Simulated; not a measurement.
Computed with an electronic-structure code, DFT PBE, scalar-relativistic, plane waves, PAW. Settings: cutoff 420 eV, Γ-centred meshes spaced at most about 0.3 Å⁻¹, and about 0.25 Å⁻¹ or finer for metals (2π included), Gaussian smearing. No spin polarisation in the final relaxations.

Temperature and zero-point effects are left out.

Compare these two cells of K3Ta, each relaxed at this level.

A.

```
K Ta
1.0
     3.77232   -6.51297    0.00000
     3.77232    6.51297    0.00000
    -1.07054    0.00000    8.53792
K Ta
6 2
Cartesian
  1.3509 -3.2565 4.2690
  3.7723 -2.0625 0.0000
  1.3509 3.2565 4.2690
  3.7723 2.0625 0.0000
  -0.0999 0.0000 2.2041
  6.5740 0.0000 6.3338
  3.5520 0.0000 3.2031
  2.9221 0.0000 5.3348
```

B.

```
K Ta
1.0
     3.39620    0.00000    0.00000
    -1.69810    2.94120    0.00000
     0.00000    0.00000   14.80778
K Ta
3 1
Direct
  0.66667 0.33333 0.50000
  0.33333 0.66667 0.21000
  0.33333 0.66667 0.79000
  0.66667 0.33333 0.00000
```

Task: Which is lower in energy, and by how much?

Result: A is lower, by 225 meV/atom. A has space group C2/m (No. 12), 52.4 Å³/atom and no gap on its mesh; B has space group P-6m2 (No. 187), 37.0 Å³/atom and no gap. Counting all near atoms (those within 1.25 times the shortest distance at each site; a slash parts the counts of unlike sites), A has K 9/12, Ta 1 and B has K 6/9, Ta 12. The lower one is the more open, so pressure narrows the difference. Even the lower one lies +0.94 eV/atom against the reference forms of the elements (uncorrected), so neither is stable at this level. In A, K on a site of symmetry -1 has 2 Ta at 3.77 Å, 2 K at 3.77 Å, 2 Ta at 4.07 Å, 2 K at 4.12 Å and 4 K at 4.50–4.63 Å; K on a site of symmetry 2 has 2 Ta at 3.82 Å, 1 K at 4.12 Å and 12 K at 4.46–5.05 Å; around Ta lie 1 Ta at 2.22 Å, 8 K at 3.77–4.07 Å and 1 K at 4.35 Å; 1 more site not described. In B, around K on a site of symmetry -6m2 lie 6 K at 3.40 Å; K on a site of symmetry 3m is surrounded by 6 K at 3.40 Å and 3 Ta at 3.68 Å; around Ta lie 6 Ta at 3.40 Å and 6 K at 3.68 Å. Both come from invented guesses. A third cell relaxed alike, in P6_3/mcm, lies 82 meV/atom below the lower of the two.

Spin–orbit coupling, which can matter for Ta, is left out. Cells relaxed within their symmetry can be saddle points.

Time and hardware: 3 of the runs behind this (PBE cell relaxation; inputs of 4 to 8 atoms) needed 2.5 to 12 min of wall time each, on one thread of Intel Xeon 6975P-C (Granite Rapids). Launch command: `dft run input.yaml --threads 1 --pin off --max-ram 2560MiB --backend cpu --events-out ev --progress --plain --runs-dir out`. The hosts were shared, and the program was a development build.
